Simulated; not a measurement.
Level of theory: DFT PBE, scalar-relativistic, plane waves, PAW. All cells share a 420 eV cutoff and Γ-centred k meshes spaced at most about 0.3 Å⁻¹ (about 0.25 or finer for metals, 2π included). No spin polarisation.

All energies are static (0 K, no zero-point motion).

Two relaxed structures of Hf2SeS3:

A.

Space group P-3m1 (No. 164). a = 4.477 Å, b = 4.477 Å, c = 6.780 Å, α = 90.00°, β = 90.00°, γ = 120.00°
```
atom  site  symmetry       x       y       z
  Hf    2d       3m.  0.6667  0.3333  0.6902
  Se    1a      -3m.  0.0000  0.0000  0.0000
   S    1b      -3m.  0.0000  0.0000  0.5000
   S    2d       3m.  0.6667  0.3333  0.3097
```

B.

Space group P6/mmm (No. 191). a = 6.951 Å, b = 6.951 Å, c = 3.189 Å, α = 90.00°, β = 90.00°, γ = 120.00°
```
atom  site  symmetry       x       y       z
  Hf    2d      -6m2  0.3333  0.6667  0.5000
  Se    1a     6/mmm  0.0000  0.0000  0.0000
   S    3f       mmm  0.5000  0.0000  0.0000
```

Question: Which form is favoured at zero pressure, and by what margin per atom?

Answer: A is lower, by 170 meV/atom. A has space group P-3m1 (No. 164), 19.6 Å³/atom and no gap on its mesh; B has space group P6/mmm (No. 191), 22.2 Å³/atom and no gap. Counting S or Se atoms around Hf (for each partner element, those within 1.25 times its shortest distance or 1.15 times the sum of covalent radii, where it is the nearest in units of that sum or under 1.3), A has Hf 10 and B has Hf 6. The denser one is the lower, and pressure would at first widen the difference. In A, Hf has 4 S at 2.58 Å, 3 S at 2.89 Å and 3 Se at 3.33 Å; Se is surrounded by 8 S at 3.33–3.39 Å and 6 Hf at 3.33 Å; S on a site of symmetry -3m is surrounded by 6 Hf at 2.89 Å, 6 S at 2.89 Å and 2 Se at 3.39 Å; 1 more site not described. In B, around Hf lie 6 S at 2.56 Å and 2 Hf at 3.19 Å; Se is surrounded by 2 Se at 3.19 Å and 6 S at 3.48 Å; around S lie 4 Hf at 2.56 Å, 2 S at 3.19 Å, 2 Se at 3.48 Å and 4 S at 3.48 Å. Both come from invented guesses. The lowest form computed isn't among them: it has space group P-4m2 (No. 115), 24.0 Å³/atom and lies 123 meV/atom below the best shown.

Spin–orbit coupling, which can matter for Hf, is left out. The zero gap of P-3m1 may come from the functional, which often closes small gaps. Cells relaxed within their symmetry can be saddle points. Some types were kept out of the candidates beforehand, so the set may lack a known form.
